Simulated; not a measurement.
# ThTe (PtS type): equation of state

One table from this session's results is given with a row withheld; the runs are named, their logs left out.

Program: an electronic-structure code. Level of theory: DFT LDA, scalar-relativistic, plane waves, PAW. These are calculated values, not measurements.

1 further run of the same task is left out (it didn't finish).

### Starting point

It takes space group P4_2/mmc (No. 131, tetragonal). Conventional cell: a = 3.809 Å, b = 3.809 Å, c = 9.719 Å, α = 90.00°, β = 90.00°, γ = 90.00°. Th (site symmetry mmm) has 4 Te at 3.09 Å as nearest neighbours. Te (site symmetry -4m2) has 4 Th at 3.09 Å as nearest neighbours.

Structure file:

```
Th Te
1.0
     3.80907    0.00000    0.00000
     0.00000    3.80907    0.00000
     0.00000    0.00000    9.71862
Th Te
2 2
Direct
  0.00000 0.50000 0.00000
  0.50000 0.00000 0.50000
  0.00000 0.00000 0.25000
  0.00000 0.00000 0.75000
```

This cell comes from an earlier session at LDA: 35.252 Å³/atom at -0.04 GPa, on a 8×8×4 mesh.

Volume factors to run: 0.980, 1.020, 0.960, 1.040.

The first run:

input.yaml

```yaml
crystal:
  lattice:
    - [3.7835031152, 0.0, 0.0]
    - [0.0, 3.7835031152, 0.0]
    - [0.0, 0.0, 9.6533918695]
  atoms:
    - { symbol: Th, position: [0.0, 0.5, 0.0] }
    - { symbol: Th, position: [0.5, 0.0, 0.5] }
    - { symbol: Te, position: [0.0, 0.0, 0.25] }
    - { symbol: Te, position: [0.0, 0.0, 0.75] }
basis:
  ecutwfc: 420
  ecutrho_ratio: 4
kpoints:
  mp_grid: { grid: [8, 8, 4] }
hamiltonian:
  xc: lda
scf:
  occupations: { method: gaussian, width: 0.05 }
output:
  forces: true
  stress: true
  eigenvalues: true
relax:
  f_tol: 0.01
  max_steps: 40
  cell: { stress_tol: 0.1, fix: [volume] }
```

Run with:

```bash
> dft run input.yaml --threads 4 --pin off --max-ram 4096MiB --backend cpu --events-out ev --progress --plain --runs-dir out
```

Among the steps run: Volume × 0.980; Volume × 1.020; Scaling the volume by 0.960; Volume × 1.040.

One table of the session follows, with a row left open; its other results are not shown here.

It belongs to the step «Energy and pressure against volume». 

```
volume (Å³/atom)  energy (meV/atom)  pressure (GPa)
          33.842               8.82            2.11
          34.547               2.01            0.98
          35.252               0.00           -0.04
          35.957                  ?               ?
          36.662               8.44           -1.79
```

**Question.** Estimate the row for volume (Å³/atom) = 35.957.

Worked estimate for «energy (meV/atom)». A straight line through the neighbours (35.252, 0.00) and (36.662, 8.44) gives 0.00 + (8.44 − 0.00) × (35.957 − 35.252) / (36.662 − 35.252) = 4.22; a parabola fitted to 3 rows on both sides gives 2.14.

As computed: energy (meV/atom): 2.28; pressure (GPa): -0.96. In «energy (meV/atom)» the line misses by +1.94 and the parabola by -0.14.

Wall-clock times with 4 atoms in the input, where recorded: LDA fixed-volume relaxation (4 runs), 30 to 36 s each; LDA single point, 33 s. They ran on 4 threads of Arm Neoverse N1. This isn't a like-for-like benchmark. The hosts were shared, and the program was a development build.
